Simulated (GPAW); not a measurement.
The system is CeN.

```
CELL_PARAMETERS angstrom
0.00000 2.50550 2.50550
2.50550 0.00000 2.50550
2.50550 2.50550 0.00000
ATOMIC_POSITIONS crystal
Ce 0.50000 0.50000 0.50000
N 0.00000 0.00000 0.00000
```

The cell was built by a generator and isn't the measured one.

- Program: GPAW 26.7.0
- Task: relaxation of cell and atoms
- Functional: LDA
- Potentials or basis: the program's PAW data sets (release 1.2.1) made for this functional
- Cutoff: 800 eV
- Basis: pw
- k mesh: 7 × 7 × 7
- Occupations: fermi-dirac, width 0.05 eV
- Spin: collinear spin, ferromagnetic start
- Starting moments: [1.0, 0.0] μB
- Hubbard terms: Ce f U = 5 eV

At the start: pressure -7.6 GPa; volume 15.73 Å³/atom.

Problem. How do energy, volume and symmetry change on relaxing?

Solution. Over 4 steps the energy falls by 14.6 meV/atom and the volume is 15.08 Å³/atom (-4.1 %); space group Fm-3m (No. 225, to 0.05 Å); moment 0.00 μB per cell.

Step by step:
```tsv
step	energy change (eV)	largest force (eV/Å)	pressure (GPa)	volume (Å³)
1	0.0000	0.0000	-7.59	31.46
2	-0.0184	0.0000	-4.90	30.96
3	-0.0289	0.0000	0.31	30.11
4	-0.0291	0.0000	-0.01	30.16
```

Final structure:
```xyz
2
Lattice="0.0000 2.4705 2.4705 2.4705 0.0000 2.4705 2.4705 2.4705 0.0000" Properties=species:S:1:pos:R:3 pbc="T T T"
Ce    2.4705    2.4705    2.4705
N     0.0000    0.0000    0.0000
```

Caveat: one-centre terms of the f shell are cut off; the magnetic or orbital state may not be the lowest; each step starts from the last one's moments, so a moment once lost doesn't come back; the real-space grid changes only in steps as the cell moves.

Run time: the LDA+U cell relaxation behind this (2 atoms in its input) needed 3.9 min on one thread of Arm Neoverse V1. The host was shared with other jobs.
